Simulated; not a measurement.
All numbers below come from DFT PBE, scalar-relativistic, plane waves, PAW. Settings: cutoff 420 eV, Γ-centred meshes spaced at most about 0.3 Å⁻¹ (2π included), Gaussian smearing. No spin polarisation.

These are static total energies at zero pressure.

Two forms of Be2S3 were relaxed alike.

A.

```yaml
crystal:
  lattice:
    - [6.21302, -2.76264, 0.00000]
    - [6.21302, 2.76264, 0.00000]
    - [-2.97858, 0.00000, 6.18464]
  atoms:
    - { symbol: Be, position: [0.46858, 0.56575, 0.54227] }
    - { symbol: Be, position: [0.56575, 0.46858, 0.04227] }
    - { symbol: Be, position: [0.73648, 0.81914, 0.98952] }
    - { symbol: Be, position: [0.81914, 0.73648, 0.48952] }
    - { symbol: S, position: [0.73986, 0.64339, 0.67819] }
    - { symbol: S, position: [0.64339, 0.73986, 0.17819] }
    - { symbol: S, position: [0.42028, 0.40933, 0.71550] }
    - { symbol: S, position: [0.40933, 0.42028, 0.21550] }
    - { symbol: S, position: [0.10154, 0.80812, 0.65131] }
    - { symbol: S, position: [0.80812, 0.10154, 0.15131] }
```

B.

```yaml
crystal:
  lattice:
    - [3.06358, -1.71394, 0.00000]
    - [3.06358, 1.71394, 0.00000]
    - [-2.14353, 0.00000, 17.80811]
  atoms:
    - { symbol: Be, position: [0.67031, 0.67031, 0.15057] }
    - { symbol: Be, position: [0.32969, 0.32969, 0.84943] }
    - { symbol: Be, position: [0.18207, 0.18207, 0.54475] }
    - { symbol: Be, position: [0.81793, 0.81793, 0.45525] }
    - { symbol: S, position: [0.35205, 0.35205, 0.17791] }
    - { symbol: S, position: [0.13682, 0.13682, 0.42149] }
    - { symbol: S, position: [0.79235, 0.79235, 0.03966] }
    - { symbol: S, position: [0.64795, 0.64795, 0.82209] }
    - { symbol: S, position: [0.86318, 0.86318, 0.57851] }
    - { symbol: S, position: [0.20765, 0.20765, 0.96034] }
```

Question: Which is lower in energy, and by how much?

Answer: B is lower, by 28 meV/atom. A has space group Cc (No. 9), 21.2 Å³/atom and a gap of 2.11 eV on its mesh; B has space group C2/m (No. 12), 18.7 Å³/atom and a gap of 0.53 eV. Counting S atoms around Be (those within 1.25 times the shortest such distance or 1.15 times the sum of covalent radii, 1.27 where that leaves under three; a slash parts the counts of unlike sites), A has Be 3/4 and B has Be 4. A holds S–S pairs (shortest 2.14 Å); B holds S–S chains (shortest 2.25 Å). In A, around Be on its first site lie 4 S at 2.03–2.12 Å; Be on its second site is surrounded by 3 S at 1.99–2.07 Å; S on its first site has 3 Be at 1.99–2.03 Å; 2 more sites not described. In B, around Be on its first site lie 3 S at 2.07 Å and 1 S at 2.21 Å; Be on its second site is surrounded by 4 S at 2.09–2.19 Å and 3 Be at 2.55–2.59 Å; S on its first site has 3 Be at 2.07 Å; 2 more sites not described. Both come from invented guesses. The lowest form computed isn't among them: it has space group C2 (No. 5), 16.0 Å³/atom and lies 15 meV/atom below the best shown.

No dispersion correction is applied, so the spacing and binding between layers, chains or molecules are poorly described (C2/m), and this can change margins and order among such cells. Kohn–Sham gaps at this level usually fall short of measured ones. Cells relaxed within their symmetry can be saddle points. Some structure types and database cells were kept out of the candidates from the start, so a known form may be missing.
